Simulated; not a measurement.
GeOs: convergence with ecutfock ratio

GeOs:

```xyz
2
Lattice="1.8260 1.0542 2.7342 -1.8260 1.0542 2.7342 0.0000 -2.1084 2.7342" Properties=species:S:1:pos:R:3 pbc="T T T"
Ge    0.0000    0.0000    4.1012
Os    0.0000    0.0000    0.0000
```

The cell was built by a generator and needn't be a form met in nature.

```yaml
Program: an electronic-structure code
Task: convergence study
Functional: HSE06
Potentials_or_basis: built-in PAW
Cutoff: 420 eV
Density_cutoff: 1680 eV
k_mesh: 5 × 5 × 5
Occupations: fermi-dirac, width 0.05 eV
Spin: no spin polarisation
```

These are the settings of the first run; the series varies ecutfock ratio, with any setting tied to it.

Hardware: 2 threads of Arm Neoverse V2, with other jobs on the host.

| ecutfock ratio | energy less the tightest run, at zero smearing (meV/atom) | SCF cycles | CPU time (s) | peak memory (GiB) |
| --- | --- | --- | --- | --- |
| 1 | 21.38 | 16 | 17 | 0.68 |
| 2 | 0.01 | 16 | 19 | 0.79 |
| 3 | 0.00 | 16 | 21 | 0.85 |
| 4 | 0.00 | 16 | 21 | 0.85 |

Against the tightest run, the energy stays within 1 meV/atom from 2 on. The tightest run that finished is the yardstick and may itself not be fully converged.

Caveat, for the tightest run too: the k mesh is coarse (spacing up to 0.43 Å⁻¹), so the values aren't converged, least of all with exact exchange. Spin-orbit coupling is left out, which matters for the levels of Os.
